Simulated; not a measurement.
Crystal: GaF.

```
Ga F
1.0
     0.00000    2.57696    2.57696
     2.57696    0.00000    2.57696
     2.57696    2.57696    0.00000
Ga F
1 1
Direct
  0.25000 0.25000 0.25000
  0.00000 0.00000 0.00000
```

The cell was built by a generator and needn't be a form met in nature.

Base run:

* Program: an electronic-structure code
* Functional: revPBE
* Potentials or basis: built-in PAW
* Cutoff: 420 eV (not typed: the program's choice for these potentials)
* k mesh: 9 × 9 × 9
* Occupations: fermi-dirac, width 0.05 eV
* Spin: no spin polarisation

Its results: band gap on the k mesh 1.03 eV, direct; pressure 16.5 GPa.

**Question.** The run is repeated on the same cell with these changes: functional from revPBE to RPBE. What comes out?

**Answer.** Band gap on the k mesh 1.03 eV, direct; pressure 17.3 GPa.

Caveats: the k mesh misses the band edges, so the gap on the mesh is wider than the one along the path; so large a pressure means that the cell lies far from this level's equilibrium, or that cutoff or potentials fall short; the PAW data sets come from PBE, with cores solved anew for the run's functional, which leaves a small shift of forces and pressure.

Wall time of the runs with 2 atoms in the input: revPBE band structure, 2.1 s; RPBE band structure, 2.1 s. They ran on 2 threads of Arm Neoverse V2. Each time covers all that its run computed. The hosts were shared with other jobs. The program was a development build.
